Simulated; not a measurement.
**SnO: a single-point run**

Aim: a sound single-point run of SnO. The structure is shown as the input types it. The cell is built on a prototype (CsCl type) and needn't be the phase found in nature.

Computed with an electronic-structure code (density functional or hybrid calculation with the settings of its input, plane waves (as first typed), unless a step's input says otherwise).

1 further run of the same task is left out (for a known fault of the program).

## (1) The starting structure

It takes space group Pm-3m (No. 221, cubic). Conventional cell: a = 3.103 Å, b = 3.103 Å, c = 3.103 Å, α = 90.00°, β = 90.00°, γ = 90.00°. Sn (site symmetry m-3m) is surrounded by 8 O at 2.69 Å. O (site symmetry m-3m) has 8 Sn at 2.69 Å as nearest neighbours.

Structure file:

```
CELL_PARAMETERS angstrom
3.10341 0.00000 0.00000
0.00000 3.10341 0.00000
0.00000 0.00000 3.10341
ATOMIC_POSITIONS crystal
Sn 0.00000 0.00000 0.00000
O 0.50000 0.50000 0.50000
```

## (2) Running it

Input file input.yaml:

```yaml
crystal:
  lattice:
    - [3.1034067823, 0.0, 0.0]
    - [0.0, 3.1034067823, 0.0]
    - [0.0, 0.0, 3.1034067823]
  atoms:
    - { symbol: Sn, position: [0.0, 0.0, 0.0] }
    - { symbol: O, position: [0.5, 0.5, 0.5] }
kpoints:
  mp_grid: { grid: [6, 6, 6] }
hamiltonian:
  xc: pbe
scf:
  occupations: { method: methfessel_paxton, width: 1.5 }
  n_extra_bands: 4
output:
  forces: true
  stress: true
  eigenvalues: true
```

The run is started by

```bash
$ dft run input.yaml --threads 4 --pin off --max-ram 3686MiB --backend cpu --events-out ev --progress --plain --runs-dir out
```

**Question.** How will this run end, and is anything wrong with its input?

The program finished normally. That alone doesn't make the input a sound one.

The suspect setting: scf.occupations.method is methfessel_paxton; scf.occupations.width is 1.5. The width is far wider than usual, so occupations near the Fermi level are blurred and the entropy term grows.

To check: delete scf.occupations.width (the default then holds) and set scf.occupations.method to fixed.

Of two timed runs behind this (inputs of 2 atoms), the shorter took 0.32 s of wall time and the longer 0.38 s, on 4 threads (processor not recorded). Of these: PBE single point, 0.32 s. The program was a development build.
